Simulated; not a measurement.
Computed with an electronic-structure code, DFT PBE, scalar-relativistic, plane waves, PAW. Settings: cutoff 420 eV, Γ-centred meshes spaced at most about 0.3 Å⁻¹, and about 0.25 Å⁻¹ or finer for metals (2π included), Gaussian smearing. No spin polarisation.

Temperature and zero-point effects are left out.

Compare these two cells of Zn2Pb3, each relaxed at this level.

A.

```
Zn Pb
1.0
     4.11228    0.00000    0.00000
     0.00000    4.11228    0.00000
     0.00000    0.00000    8.10885
Zn Pb
2 3
Direct
  0.50000 0.00000 0.25571
  0.00000 0.50000 0.74429
  0.00000 0.50000 0.36920
  0.50000 0.00000 0.63080
  0.50000 0.50000 0.00000
```

B.

```
Zn Pb
1.0
     3.61136    2.08502    6.07511
    -3.61136    2.08502    6.07511
     0.00000   -4.17004    6.07511
Zn Pb
4 6
Direct
  0.18240 0.18240 0.18240
  0.31760 0.31760 0.31760
  0.68240 0.68240 0.68240
  0.81760 0.81760 0.81760
  0.25000 0.85783 0.64217
  0.14217 0.35783 0.75000
  0.35783 0.75000 0.14217
  0.64217 0.25000 0.85783
  0.85783 0.64217 0.25000
  0.75000 0.14217 0.35783
```

Question: Which would you expect to be lower, and how large is the difference?

Answer: B is lower, by 8 meV/atom. A has space group P-4m2 (No. 115), 27.4 Å³/atom and no gap on its mesh; B has the corundum type, space group R-3c (No. 167), 27.4 Å³/atom and no gap. Counting all near atoms (those within 1.25 times the shortest distance at each site; a plus sign parts nearer from farther groups; a slash parts the counts of unlike sites), A has Zn 7, Pb 4+4/5+6 and B has Zn 1+3, Pb 4. Even the lower one lies +0.15 eV/atom against the reference forms of the elements (uncorrected), so neither is stable at this level. Both come from invented guesses. The lowest form computed isn't among them: it has space group P-3m1 (No. 164), 27.6 Å³/atom and lies 8 meV/atom below the best shown.

The k mesh leaves some 4 meV/atom of noise in the energy of each metallic cell. These runs have no spin–orbit coupling, which can matter for Pb. Cells relaxed within their symmetry can be saddle points. Some structure types and database cells were kept out of the candidates from the start, so a known form may be missing.
